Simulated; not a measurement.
## Structure search: one Cd2Te candidate

Method: DFT PBE, scalar-relativistic, plane waves, PAW. Cutoff 420 eV, Gaussian smearing, Γ-centred meshes. Cell and atoms relax first on a coarse mesh, the cell is then made exact in the group found at 0.06 to 0.08 Å, and last on a converged mesh; the steps can't lower the symmetry of their start. No spin polarisation.

This trial cell of Cd2Te was written down by chemical analogy (P4/nmm, No. 129). Its size is a guess.

```cif
data_structure
_symmetry_space_group_name_H-M 'P4/nmm:1'
_symmetry_Int_Tables_number 129
_cell_length_a 4.5000
_cell_length_b 4.5000
_cell_length_c 7.7600
_cell_angle_alpha 90.000
_cell_angle_beta 90.000
_cell_angle_gamma 90.000
_cell_volume 157.14
loop_
_atom_site_label
_atom_site_type_symbol
_atom_site_symmetry_multiplicity
_atom_site_Wyckoff_symbol
_atom_site_fract_x
_atom_site_fract_y
_atom_site_fract_z
_atom_site_occupancy
Cd1 Cd 2 a 0.50000 0.50000 0.00000 1
Cd2 Cd 2 b 0.00000 0.00000 0.50000 1
Te1 Te 2 c 0.50000 0.00000 0.77500 1
```

Energies over the elements count from the elements' standard structures at the same level, with no fitted energy shifts.

Question: Describe the relaxed structure.

Answer: The symmetry stays P4/nmm (No. 129). The volume per atom grows by 27.9 %, from 26.2 to 33.5 Å³. The shortest distance goes from 2.85 Å (Cd–Te) to 2.94 Å (Cd–Te). The ratio c/a of the conventional cell changes by a factor of 1.27. Conventional cell: a = 4.508 Å, c = 9.891 Å. Cd on its first site has 4 Te at 2.94 Å and 4 Cd at 3.19 Å; around Cd on its second site lie 4 Cd at 3.19 Å and 4 Te at 3.80 Å; around Te lie 4 Cd at 2.94 Å.

Space group P4/nmm:1 (No. 129). a = 4.508 Å, b = 4.508 Å, c = 9.891 Å, α = 90.00°, β = 90.00°, γ = 90.00°
| atom | site | symmetry | x | y | z |
| --- | --- | --- | --- | --- | --- |
| Cd | 2a | -4m2 | 0.5000 | 0.5000 | 0.0000 |
| Cd | 2b | -4m2 | 0.0000 | 0.0000 | 0.5000 |
| Te | 2c | 4mm | 0.5000 | 0.0000 | 0.8099 |

Question: How does it come out in energy, and is it a metal?

Answer:

- Formation energy: −0.11 eV/atom
- Gap on the 8×8×4 mesh of the 6-atom cell: 0 eV (a metal)

The last run used Gaussian smearing of 0.10 eV. These runs have no spin–orbit coupling, which can matter for Te. The reference form of Te is held partly by dispersion forces, which this level lacks. Symmetry constrained the relaxation, so the result can be a saddle point. Another cell of the same search, in P-3m1, lies 19 meV/atom lower, so this cell isn't the stable form at this level.

Time and hardware: 3 of the runs behind this (PBE cell relaxation; inputs of 3 to 6 atoms) took 72 s to 2.8 min of wall time each, on one thread of Intel Xeon at 2.7 GHz. Launch command: `dft run input.yaml --threads 1 --pin off --max-ram 2560MiB --backend cpu --events-out ev --progress --plain --runs-dir out`. The hosts were shared, and the program was a development build.
